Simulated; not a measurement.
# BiPd (zincblende): equation of state

An exercise on one series of results from a longer session: the logs are not shown, and one member is left open.

Program: an electronic-structure code. Level of theory: DFT r²SCAN, scalar-relativistic, plane waves, PAW. These are calculated values, not measurements.

6 further runs of the same task are left out: 2 that didn't finish, 4 set aside as unsound or not needed. Runs told in other sessions of the task aren't counted.

**The starting structure**

It takes space group F-43m (No. 216, cubic). Conventional cell: a = 6.150 Å, b = 6.150 Å, c = 6.150 Å, α = 90.00°, β = 90.00°, γ = 90.00°. Around Pd (site symmetry -43m) lie 4 Bi at 2.66 Å. Around Bi (site symmetry -43m) lie 4 Pd at 2.66 Å.

Structure file:

```
Pd Bi
1.0
     0.00000    3.07509    3.07509
     3.07509    0.00000    3.07509
     3.07509    3.07509    0.00000
Pd Bi
1 1
Direct
  0.00000 0.00000 0.00000
  0.25000 0.25000 0.25000
```

This cell comes from an earlier session at r²SCAN: 29.079 Å³/atom at 0.02 GPa, on a 10×10×10 mesh.

Volume factors to run: 0.980, 1.020, 0.960, 1.040, 1.070.

Set-up of the first run:

Input file input.yaml:

```yaml
crystal:
  lattice:
    - [0.0, 3.0544557264, 3.0544557264]
    - [3.0544557264, 0.0, 3.0544557264]
    - [3.0544557264, 3.0544557264, 0.0]
  atoms:
    - { symbol: Pd, position: [0.0, 0.0, 0.0] }
    - { symbol: Bi, position: [0.25, 0.25, 0.25] }
basis:
  ecutwfc: 500
  ecutrho_ratio: 4
kpoints:
  mp_grid: { grid: [10, 10, 10] }
hamiltonian:
  xc: r2scan
scf:
  occupations: { method: gaussian, width: 0.05 }
output:
  forces: true
  stress: true
  eigenvalues: true
```

Run with:

```
$ dft run input.yaml --threads 2 --pin off --max-ram 2662MiB --backend cpu --events-out ev --progress --plain --runs-dir out
```

Among the steps run: At 0.980 of the relaxed volume; Volume × 1.020; At 0.960 of the relaxed volume; Scaling the volume by 1.040; Scaling the volume by 1.070.

One table of the session follows, with a row left open; its other results are not shown here.

It belongs to the step «The fit». 

```
volume (Å³/atom)  energy (meV/atom)  pressure (GPa)
          27.916              10.30            2.98
          28.497               2.47            1.41
          29.079               0.00            0.02
          29.660               2.28           -1.21
          30.242                  ?               ?
          31.114              25.22           -3.70
```

Estimate the missing values for volume (Å³/atom) = 30.242.

Worked estimate for «energy (meV/atom)». A straight line through the neighbours (29.660, 2.28) and (31.114, 25.22) gives 2.28 + (25.22 − 2.28) × (30.242 − 29.660) / (31.114 − 29.660) = 11.46; a parabola fitted to 3 rows on both sides gives 8.51.

**Answer.** energy (meV/atom): 8.76; pressure (GPa): -2.29. In «energy (meV/atom)» the line misses by +2.70 and the parabola by -0.25.

Cost: 6 of the runs behind this (r2SCAN single point; inputs of 2 atoms) took 5.4 to 35 s of wall time each (median 6.1 s), on 2 threads of Arm Neoverse V2. The hosts were shared, and the program was a development build.
